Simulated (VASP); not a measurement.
Input of a VASP 6.6.1 run:

The input INCAR:

```
SYSTEM = WO3
  PREC = Accurate
  ENCUT = 520
  EDIFF = 1E-8
  ISMEAR = -1
  SIGMA = 0.02
  LREAL = Auto
  LASPH = .TRUE.
  NELM = 100
  ALGO = Fast
  ISIF = 2
  LWAVE = .FALSE.
  LCHARG = .FALSE.
  GGA = PE
  LEFG = .TRUE.
  NBANDS = 78
```

File KPOINTS:

```
Automatic mesh
0
G
  4 4 3
  0 0 0
```

Contents of POSCAR:

```
WO3
1.0
    5.3413135992      0.0000000000      0.0000000000
    0.0000000000      5.2365819600      0.0000000000
    0.0000000000      0.0000000000      7.8991572700
W O
4 12
Direct
    0.0000000000      0.5000000000      0.2160889969
    0.0000000000      0.5000000000      0.7160889969
    0.5000000000      0.0000000000      0.2839110031
    0.5000000000      0.0000000000      0.7839110031
    0.2982455103      0.2982455103      0.7500000000
    0.7982455103      0.7982455103      0.2500000000
    0.2982455103      0.7017544897      0.2500000000
    0.2017544897      0.2017544897      0.2500000000
    0.7982455103      0.2017544897      0.7500000000
    0.7017544897      0.7017544897      0.7500000000
    0.2017544897      0.7982455103      0.7500000000
    0.7017544897      0.2982455103      0.2500000000
    0.0000000000      0.5000000000      0.9937815983
    0.5000000000      0.0000000000      0.5062184017
    0.0000000000      0.5000000000      0.4937815983
    0.5000000000      0.0000000000      0.0062184017
```

Potentials or basis: VASP PAW PBE potentials, release 64 (W_sv, O).

Run with:

```bash
$ cat potpaw_PBE.64/W_sv/POTCAR potpaw_PBE.64/O/POTCAR > POTCAR
$ mpirun -np 1 vasp_std > vasp.out
```

(1) Estimate the largest force.

(2) What does it give for the pressure?

## Answers

(1) 0.654 eV/Å.

(2) 0.2 GPa.

The VASP run behind this (16 atoms in its input) needed 4.5 min (wall time) on one MPI rank of Intel Xeon 6975P-C (Granite Rapids). The host was shared with other jobs, which can slow a run.
